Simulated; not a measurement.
A free-standing MoSi2N4-type monolayer of ZrSi2N4, relaxed with r2SCAN. The sheet's in-plane cell has a = 3.041 Å, b = 3.041 Å (γ = 120.0°), and its outermost atoms lie 6.88 Å apart along the normal. Zr is surrounded by 6 N at 2.15 Å; N is surrounded by 1 Si at 1.74 Å and 3 Zr at 2.15 Å; Si is surrounded by 4 N at 1.74–1.82 Å; N is surrounded by 3 Si at 1.82 Å.

```xyz
7
Lattice="3.0409 0.0000 0.0000 -1.5204 2.6335 0.0000 0.0000 0.0000 37.8566" Properties=species:S:1:pos:R:3 pbc="T T F"
Zr    0.0000    0.0000   13.0000
N     0.0000    1.7556   14.2384
N     1.5204    0.8778   11.7616
Si    0.0000    1.7556   15.9777
Si    1.5204    0.8778   10.0223
N     1.5204    0.8778   16.4420
N     0.0000    1.7556    9.5580
```
Periodic in the plane only; c spans the vacuum.

The questions ask for values computed with an electronic-structure code on this geometry. Simulation only: non-magnetic, and no claim that this is the phase found in nature.

Given (12×12×1 mesh): With PBE the valence top lies at Γ and the conduction bottom at M, 0.99 eV higher; the smallest vertical gap, at M, is 1.39 eV.

Q: What does PBE+SOC give for the gap (12×12×1 mesh)?

A: PBE+SOC gives an indirect gap of 0.98 eV, from Γ to M; the least direct gap is 1.38 eV at M. The gap differs by -0.01 eV from PBE's.

Q: What does r2SCAN give for the gap (12×12×1 mesh)?

A: r2SCAN gives an indirect gap of 1.37 eV, from Γ to M; the least direct gap is 1.78 eV at M. The gap differs by +0.38 eV from PBE's.

Q: How does the gap change from PBE to HSE06 (6×6×1)?

A: HSE06 gives an indirect gap of 1.99 eV, from Γ to M; the least direct gap is 2.46 eV at M. The gap differs by +1.00 eV from PBE's.

Q: Estimate the gap with PBE0 on 6×6×1.

A: PBE0 gives an indirect gap of 2.71 eV, from Γ to M; the least direct gap is 3.17 eV at M. The gap differs by +1.72 eV from PBE's.

Q: How do the levels compare, in gap and in cost?

A: r2SCAN covers 38 % of the step from PBE to HSE06, while HSE06 needs about 8 times r2SCAN's cost (on a coarser mesh). For gaps to 0.1 eV, spin-orbit coupling (up to 0.02 eV here) can be left out. Among these functionals the gap stays indirect.

Only the levels marked +SOC include spin-orbit coupling.

The meshes of the hybrids are coarse, so their gaps aren't converged to the digits shown.

Cost: 7 timed runs behind this (inputs of 7 atoms) took 5.6 to 96 s of wall time each (median 39 s), on 4 threads of Arm Neoverse V1. Among them: PBE band structure, 5.6 s; r2SCAN single point, 12 s; PBE relaxation, 25 s; r2SCAN relaxation, 39 s; HSE06 single point, 95 s; PBE0 single point, 96 s. Launch command: `dft run input.yaml --threads 4 --pin off --max-ram 5529MiB --backend cpu --events-out ev --progress --plain --runs-dir out`. The times give a sense of scale, and aren't a controlled comparison. The hosts were shared, and the program was a development build.
